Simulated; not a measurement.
**Is this Be2ZnO3 structure stable?**

The structure comes from a generated guess, relaxed at this level; another structure or a mixture of phases may lie lower.

Method: DFT PBE, scalar-relativistic, plane waves, PAW. Settings of the last relaxation (12-atom cell): 420 eV, 6×6×6 k points, Gaussian smearing of 0.02 eV, no spin polarisation.

```xyz
12
Lattice="4.3601 -2.5057 0.0000 4.3601 2.5057 0.0000 0.0000 0.0000 4.6341" Properties=species:S:1:pos:R:3 pbc="T T T"
Be    1.5155    0.8024    0.0048
Be    7.2047    0.8024    0.0048
Be    7.2047   -0.8024    2.3218
Be    1.5155   -0.8024    2.3218
Zn    4.3601    0.9026    4.5964
Zn    4.3601   -0.9026    2.2793
O     1.6756    0.7195    1.6715
O     4.3601    1.0830    1.9724
O     7.0445    0.7195    1.6715
O     4.3601   -1.0830    4.2895
O     7.0445   -0.7195    3.9886
O     1.6756   -0.7195    3.9886
```

Energies over the elements count from the elements' standard structures at the same level (O₂ as a molecule), with no fitted energy shifts.

**Question.** These tests were run: energy against the elements; random kick, then relaxation without symmetry; phonons at Γ. What do they show?

**Answer.**

| test | result |
| --- | --- |
| energy against the elements | −2.271 eV/atom |
| random kick, then relaxation without symmetry | returns |
| phonons at Γ | lowest optical mode 152 cm⁻¹ |

It fails none of these tests. Other phases of the system weren't compared here, so this isn't yet thermodynamic stability. Phonons away from Γ weren't computed.

The kick test ran on a coarse mesh. The run for the phonons used a 6×6×6 k mesh.

Wall times, where recorded: PBE single point (12 atoms), 37 s; PBE cell relaxation (2 runs, 12 atoms), 2.3 to 6.3 min each; PBE phonon run, 44 min. They ran on one thread of Intel Xeon at 2.5 GHz (Skylake/Cascade Lake). Launch command: `dft run input.yaml --threads 1 --pin off --max-ram 2560MiB --backend cpu --events-out ev --progress --plain --runs-dir out`. This isn't a like-for-like benchmark. The hosts were shared, so the times are rough. The program was a development build.
